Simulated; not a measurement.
An ordered 4-atom cell of MgHfN2 on the rocksalt lattice (R-3m), relaxed with r2SCAN. It is trigonal, R-3m (No. 166); conventional cell a = 3.181 Å, c = 15.351 Å, 11.21 Å³ an atom. Around Mg lie 6 N at 2.28 Å; around Hf lie 6 N at 2.20 Å; around N lie 3 Hf at 2.20 Å and 3 Mg at 2.28 Å.

The axes x, y and z are those of this cell:
```xyz
4
Lattice="1.5907 0.9184 5.1172 -1.5907 0.9184 5.1172 0.0000 -1.8368 5.1172" Properties=species:S:1:pos:R:3 pbc="T T T"
Mg    1.5907    0.9184    5.1172
Hf    0.0000    0.0000    7.6757
N     0.0000    0.0000    3.7706
N     0.0000    0.0000   11.5809
```

Unstrained: The PBE gap is indirect, 1.181 eV (Γ to F), below the direct gap of 2.326 eV at F. r2SCAN gives an indirect gap of 1.577 eV, from Γ to F; the least direct gap is 2.768 eV at F. With HSE06 the valence top lies at Γ and the conduction bottom at F, 2.182 eV higher; the smallest vertical gap, at F, is 3.466 eV. Meshes: PBE 10×10×10, r2SCAN 10×10×10, HSE06 6×6×6. Strains are changes of length per length. After each strain the atoms were relaxed again with r2SCAN within the symmetry that the strain leaves, so tilts or polar shifts that break it weren't tested; points keep the names that they have in the unstrained zone. No spin polarisation. The prototype was imposed, so other structures may be more stable.

(1) For epitaxial -5.95 % in the xy plane, how far does the free direction move, and what happens to the gap?

(2) Estimate what biaxial -0.76 % in x and y, z held does to the gap.

Answers

(1) The normal strain at zero normal stress is +2.16 %, 0.36 of the in-plane strain with the sign turned. PBE: the gap goes from 1.181 to 0.416 eV (-0.765 eV); with r2SCAN the top three valence levels at Γ, grouped 2+1 from the top over 128 meV, become 2+1 over 740 meV. r2SCAN: the gap goes from 1.577 to 0.791 eV (-0.786 eV). HSE06: the gap goes from 2.182 to 1.383 eV (-0.799 eV).

(2) PBE: the gap goes from 1.181 to 1.109 eV (-0.072 eV); with r2SCAN the top three valence levels at Γ, grouped 2+1 from the top over 128 meV, become 2+1 over 174 meV. r2SCAN: the gap goes from 1.577 to 1.506 eV (-0.071 eV). HSE06: the gap goes from 2.182 to 2.109 eV (-0.073 eV). The r2SCAN energy rises by 2.3 meV an atom.

Spin-orbit coupling is left out, which matters wherever the heavy atoms make up the band edges.

The splittings at Γ are without spin-orbit coupling, which regroups them where it is of like size or larger.

Wall times with 4 atoms in the input: PBE single point (3 runs), 2.3 to 13 s each; r2SCAN single point (3 runs), 5.3 to 33 s each; HSE06 single point (3 runs), 68 s to 7.8 min each. They ran on 2 to 4 threads (processor not recorded). Each time covers all that its run computed. The program was a development build.
